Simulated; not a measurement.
Relaxing an invented Te₂As structure

Level of theory: DFT PBE, scalar-relativistic, plane waves, PAW. Cutoff 420 eV, Gaussian smearing, Γ-centred meshes. Cell and atoms relax first on a coarse mesh, the cell is then made exact in the group found at 0.06 to 0.08 Å, and last on a converged mesh; the steps can't lower the symmetry of their start. No spin polarisation.

The guess for Te₂As was proposed by analogy with related compounds (P-3m1, No. 164). Its size is a guess.

```
Te As
1.0
     4.10000    0.00000    0.00000
    -2.05000    3.55070    0.00000
     0.00000    0.00000   12.16000
Te As
4 2
Direct
  0.33333 0.66667 0.68500
  0.66667 0.33333 0.31500
  0.00000 0.00000 0.00000
  0.00000 0.00000 0.50000
  0.66667 0.33333 0.83500
  0.33333 0.66667 0.16500
```

The zero of energy is the elements' standard structures at the same level; no fitted shifts are applied.

Question: What does it relax into?

Answer: The symmetry stays P-3m1 (No. 164). The volume per atom shrinks by 4.3 %, from 29.5 to 28.2 Å³. The shortest distance goes from 2.99 Å (Te–As) to 2.94 Å (Te–As). The ratio c/a of the conventional cell changes by a factor of 0.86. Conventional cell: a = 4.244 Å, c = 10.859 Å. Around Te on a site of symmetry 3m lie 3 As at 2.94 Å and 3 Te at 3.21 Å; Te on a site of symmetry -3m is surrounded by 6 As at 3.00 Å; Te on a second site of symmetry -3m has 6 Te at 3.21 Å; around As lie 6 Te at 2.94–3.00 Å.

```
Te As
1.0
     4.24396    0.00000    0.00000
    -2.12198    3.67538    0.00000
     0.00000    0.00000   10.85936
Te As
4 2
Direct
  0.33333 0.66667 0.69057
  0.66667 0.33333 0.30943
  0.00000 0.00000 0.00000
  0.00000 0.00000 0.50000
  0.66667 0.33333 0.84099
  0.33333 0.66667 0.15901
```

Question: How does it come out in energy, and is it a metal?

Answer: The energy over the elements is +0.08 eV/atom. The gap on the 12×12×4 mesh of the 6-atom cell is 0 eV (a metal).

The separate elements lie lower, so it is unstable against them.

The last run used Gaussian smearing of 0.10 eV. These runs have no spin–orbit coupling, which can matter for Te. The reference forms of As and Te are held partly by dispersion forces, which this level lacks. Symmetry constrained the relaxation, so the result can be a saddle point. Another cell of the same search, in C2/m, lies 32 meV/atom lower, so this cell isn't the stable form at this level.

Timing: 3 of the runs behind this (PBE cell relaxation; inputs of 6 atoms) needed 33 s to 5.5 min of wall time each, on one thread of Intel Xeon at 2.7 GHz. Launch command: `dft run input.yaml --threads 1 --pin off --max-ram 2560MiB --backend cpu --events-out ev --progress --plain --runs-dir out`. The hosts were shared, so the times are rough. The program was a development build.
